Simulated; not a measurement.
# ThH2: the cost of one run

Computed with an electronic-structure code (DFT r²SCAN, scalar-relativistic, plane waves, PAW (the target; the first runs use scalar-relativistic PBE), unless a step's input says otherwise).

### 1 The system as given

Symmetry: Fm-3m, No. 225, cubic system. The conventional cell has a = 5.734 Å, b = 5.734 Å, c = 5.734 Å, α = 90.00°, β = 90.00°, γ = 90.00°. Th (site symmetry m-3m) is surrounded by 8 H at 2.48 Å. H (site symmetry -43m) is surrounded by 4 Th at 2.48 Å.

Structure file:

```
Th H
1.0
     0.00000    2.86677    2.86677
     2.86677    0.00000    2.86677
     2.86677    2.86677    0.00000
Th H
1 2
Direct
  0.00000 0.00000 0.00000
  0.25000 0.25000 0.25000
  0.75000 0.75000 0.75000
```

### 2 At the starting volume (PBE, 6×6×6 mesh)

input.yaml

```yaml
crystal:
  lattice:
    - [0.0, 2.86676691, 2.86676691]
    - [2.86676691, 0.0, 2.86676691]
    - [2.86676691, 2.86676691, 0.0]
  atoms:
    - { symbol: Th, position: [0.0, 0.0, 0.0] }
    - { symbol: H, position: [0.25, 0.25, 0.25] }
    - { symbol: H, position: [0.75, 0.75, 0.75] }
basis:
  ecutwfc: 420
  ecutrho_ratio: 4
kpoints:
  mp_grid: { grid: [6, 6, 6] }
hamiltonian:
  xc: pbe
scf:
  occupations: { method: gaussian, width: 0.05 }
output:
  forces: true
  stress: true
  eigenvalues: true
```

**Question.** How long does this run take on 4 threads of an x86-64 CPU, shared host, and how much memory does it need?

About 5 s, with a peak of 0.33 GiB.
